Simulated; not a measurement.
# In started on a Hf site next to an O vacancy in monoclinic HfO2, 95 atoms, charge 0 (first site at 0.639, 0.521, 0.604 in fractions of the cell)

All numbers come from an electronic-structure code (PAW, plane waves, no spin–orbit coupling) at the single k point (¼, ¼, ¼) without its symmetry partners. The atoms were relaxed with PBEsol in a fixed cell; other functionals are single points on those atoms unless said otherwise. The valence top and gap of the host come from its small cell on a dense mesh, with the band extrema sought between the mesh points, lined up by the mean potential, PBEsol gap 3.97 eV, HSE06 gap 5.67 eV, r²SCAN gap 4.58 eV.

Cell: a = 10.192 Å, b = 10.353 Å, c = 10.541 Å, α = 90.00°, β = 99.61°, γ = 90.00°.

Nearest atoms after relaxation, from the placed atom (for vacancies from the middle of the vacant sites): O at 2.09 Å, O at 2.20 Å, O at 2.21 Å, O at 2.28 Å, O at 2.30 Å, O at 2.33 Å, Hf at 3.30 Å, Hf at 3.42 Å.

Chemical potentials μ are those of reference phases of the elements at zero temperature by the same functional (the usual solids, diamond for C, grey Sn, and the molecules H2, N2, O2, F2, Cl2, Br2 and S8).

```
functional  E(defect) − E(host) − Σ nμ + q·E_VBM (eV)  monopole (eV)  alignment (eV)  formation energy at E_F = VBM (eV)  moment (μB)             wall time, shared host
    PBEsol                                      10.72           0.00            0.00                               10.72          1.0  20 s on NVIDIA GB300 (relaxation)
     HSE06                                      11.09           0.00            0.00                               11.09          1.0            2.7 min on NVIDIA GB300
    r²SCAN                                      11.12           0.00            0.00                               11.12          1.0               17 s on NVIDIA GB300
```

HSE06 one-electron levels near the gap (the ten most localised at most), from the host's valence top:

| level (eV) | spin | filling | atoms sharing it | element of the atom with most weight |
| --- | --- | --- | --- | --- |
| -0.29 | down | 1.00 | 28.2 | O |
| -0.15 | up | 1.00 | 21.2 | O |
| -0.14 | down | 1.00 | 23.2 | O |
| -0.09 | up | 1.00 | 23.0 | O |
| -0.08 | down | 1.00 | 25.5 | O |
| 2.81 | up | 1.00 | 8.5 | In |
| 4.66 | down | 0.00 | 8.9 | In |
| 5.82 | up | 0.00 | 28.3 | In |
| 5.92 | up | 0.00 | 58.0 | spread |
| 5.94 | down | 0.00 | 51.3 | spread |

r²SCAN one-electron levels near the gap (the ten most localised at most), from the host's valence top:

```tsv
level (eV)	spin	filling	atoms sharing it	element of the atom with most weight
-0.29	up	1.00	40.5	spread
-0.28	down	1.00	34.2	spread
-0.14	up	1.00	21.8	O
-0.13	down	1.00	23.8	O
-0.08	up	1.00	23.5	O
-0.08	down	1.00	25.9	O
2.36	up	1.00	8.8	In
3.64	down	0.00	9.2	In
4.75	up	0.00	34.3	spread
4.83	down	0.00	50.7	spread
```

All elements are taken at their own reference at once; growth conditions shift these energies, within the limits that competing phases set.

One k point and a cell of this size can leave errors of several tenths of an eV in such numbers.
